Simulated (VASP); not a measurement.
Crystal: RbPd.

```
CELL_PARAMETERS angstrom
0.00000 3.11490 3.11490
3.11490 0.00000 3.11490
3.11490 3.11490 0.00000
ATOMIC_POSITIONS crystal
Rb 0.53107 0.48565 0.48347
Pd 0.98369 0.99574 0.00745
```

The cell was built by a generator and needn't be a form met in nature.

The cell isn't the ideal one: atoms moved at random, drawn with an rms of 0.1 Å.

```yaml
Program: VASP 6.6.1
Task: relaxation of the atoms
Functional: r2SCAN
Potentials_or_basis: VASP PAW PBE potentials, release 64 (Rb_sv, Pd)
Cutoff: 520 eV
k_mesh: 7 × 7 × 7
Occupations: methfessel-paxton, width 0.1 eV
Spin: no spin polarisation
```

At the start: pressure 2.8 GPa; volume 30.22 Å³/atom.

Task: Where does the relaxation end?

Result: Over 5 steps the energy falls by 10.1 meV/atom; space group Fm-3m (No. 225, to 0.05 Å).

Step by step:
```
step  energy change (eV)  largest force (eV/Å)  pressure (GPa)
   1              0.0000                0.2320            2.84
   2             -0.0049                0.2027            2.80
   3             -0.0155                0.1120            2.74
   4             -0.0185                0.0705            2.72
   5             -0.0202                0.0033            2.71
```

Final structure:
```
Rb Pd
1.0
     0.00000    3.11490    3.11490
     3.11490    0.00000    3.11490
     3.11490    3.11490    0.00000
Rb Pd
1 1
Direct
  0.50762 0.49048 0.49553
  0.00715 0.99091 0.99539
```

Caveat: the PAW data sets were made with another functional, which shifts forces and pressure a little.

Cost: the r2SCAN relaxation behind this (2 atoms in its input) took 17 min of wall time on one MPI rank of Intel Xeon 6975P-C (Granite Rapids). The command was `mpirun -np 1 vasp_std > vasp.out`. The host was shared, so the time is rough.
